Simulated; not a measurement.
CoP:

```xyz
2
Lattice="0.0000 2.3108 2.3108 2.3108 0.0000 2.3108 2.3108 2.3108 0.0000" Properties=species:S:1:pos:R:3 pbc="T T T"
Co    2.3108    2.3108    2.3108
P     0.0000    0.0000    0.0000
```

The cell was built by a generator and needn't be a form met in nature.

```yaml
Program: an electronic-structure code
Task: relaxation of cell and atoms
Functional: HSEsol
Potentials_or_basis: built-in PAW
Cutoff: "420 eV (not typed: the program's choice for these potentials)"
k_mesh: 5 × 5 × 5
Occupations: fermi-dirac, width 0.05 eV
Spin: collinear spin, ferromagnetic start
Starting_moments: "[2.0, 0.0] μB"
```

At the start: volume 12.34 Å³/atom.

How do energy, volume and symmetry change on relaxing?

It ends after 5 steps and the volume is 11.88 Å³/atom (-3.7 %); space group Fm-3m (No. 225, to 0.05 Å); moment 0.22 μB per cell.

The path:
```tsv
step	energy change (eV)	largest force (eV/Å)	volume (Å³)
1	0.0000	0.0000	24.68
2	-0.0160	0.0000	24.17
3	-0.0206	0.0000	23.73
4	-0.0206	0.0000	23.76
5	-0.0192	0.0000	23.76
```

Final structure:
```xyz
2
Lattice="0.0000 2.2819 2.2819 2.2819 0.0000 2.2819 2.2819 2.2819 0.0000" Properties=species:S:1:pos:R:3 pbc="T T T"
Co    2.2819    2.2819    2.2819
P     0.0000    0.0000    0.0000
```

Caveat: the k mesh is coarse (spacing up to 0.47 Å⁻¹), so the values aren't converged, least of all with exact exchange; the magnetic or orbital state may not be the lowest; the plane-wave basis is chosen anew once the cell has moved, so the energies of steps on either side of that aren't comparable; the PAW data sets come from PBE, with cores solved anew for the run's functional, which leaves a small shift of forces and pressure.

Cost: the HSEsol cell relaxation behind this (2 atoms in its input) took 84 s (wall time) on one NVIDIA H100 GPU, with 2 threads of AMD EPYC 7R13 (Zen 3). The host was shared, so the time is rough. The program was a development build.
